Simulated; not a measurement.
The calculation used an electronic-structure code, DFT PBE, scalar-relativistic, plane waves, PAW. Cutoff 420 eV, Γ-centred meshes of about 0.25 Å⁻¹ or finer for metals and 0.3 Å⁻¹ for insulators (2π included), Gaussian smearing. No spin polarisation.

All energies are static (0 K, no zero-point motion).

Two relaxed structures of Lu3HfBe4:

A.

```
CELL_PARAMETERS angstrom
4.40981 0.00000 0.00000
0.00000 5.34202 0.00000
0.00000 0.00000 6.60544
ATOMIC_POSITIONS crystal
Lu 0.50000 0.50000 0.24663
Lu 0.00000 0.00000 0.50000
Lu 0.50000 0.50000 0.75337
Hf 0.00000 0.00000 0.00000
Be 0.00000 0.50000 0.50000
Be 0.50000 0.00000 0.82293
Be 0.00000 0.50000 0.00000
Be 0.50000 0.00000 0.17707
```

B.

```
CELL_PARAMETERS angstrom
-3.26008 3.26008 3.26008
3.26008 -3.26008 3.26008
3.26008 3.26008 -3.26008
ATOMIC_POSITIONS crystal
Lu 0.00000 0.50000 0.50000
Lu 0.50000 0.00000 0.50000
Lu 0.50000 0.50000 0.00000
Hf 0.00000 0.00000 0.00000
Be 0.50000 0.50000 0.50000
Be 0.00000 0.00000 0.50000
Be 0.00000 0.50000 0.00000
Be 0.50000 0.00000 0.00000
```

Problem. Which is lower in energy, and by how much?

Solution. B is lower, by 0.34 eV/atom. A has space group Pmmm (No. 47), 19.5 Å³/atom and no gap on its mesh; B has space group Im-3m (No. 229), 17.3 Å³/atom and no gap. Counting all near atoms (those within 1.25 times the shortest distance at each site; a plus sign parts nearer from farther groups; a slash parts the counts of unlike sites), A has Lu 2+6/6+2, Hf 6, Be 5/6+2 and B has Lu 8+6, Hf 8+6, Be 8+6. The denser one is the lower, and pressure would at first widen the difference. Even the lower one lies +0.06 eV/atom against the reference forms of the elements (uncorrected), so neither is stable at this level. In A, around Lu on a site of symmetry mm2 lie 6 Be at 2.71–2.77 Å, 2 Lu at 3.26–3.35 Å, 4 Hf at 3.83 Å and 4 Lu at 3.85 Å; Hf has 4 Be at 2.50 Å, 2 Be at 2.67 Å, 2 Lu at 3.30 Å and 8 Lu at 3.83 Å; Be on a site of symmetry mmm has 6 Lu at 2.67–2.77 Å and 2 Be at 3.30 Å; 3 more sites not described. In B, around Lu lie 8 Be at 2.82 Å, 2 Hf at 3.26 Å and 4 Lu at 3.26 Å; Hf is surrounded by 8 Be at 2.82 Å and 6 Lu at 3.26 Å; Be is surrounded by 2 Hf at 2.82 Å, 6 Lu at 2.82 Å and 6 Be at 3.26 Å. Both come from trial cells of a structure search.

Spin–orbit coupling, which can matter for Hf, is left out. Cells relaxed within their symmetry can be saddle points.

Timing: of two of the runs behind this (PBE cell relaxation; inputs of 8 atoms), the shorter took 3.3 min of wall time and the longer 12 min, on one thread of Intel Xeon at 2.5 GHz (Skylake/Cascade Lake). Launch command: `dft run input.yaml --threads 1 --pin off --max-ram 2560MiB --backend cpu --events-out ev --progress --plain --runs-dir out`. The hosts were shared with other jobs. The program was a development build.
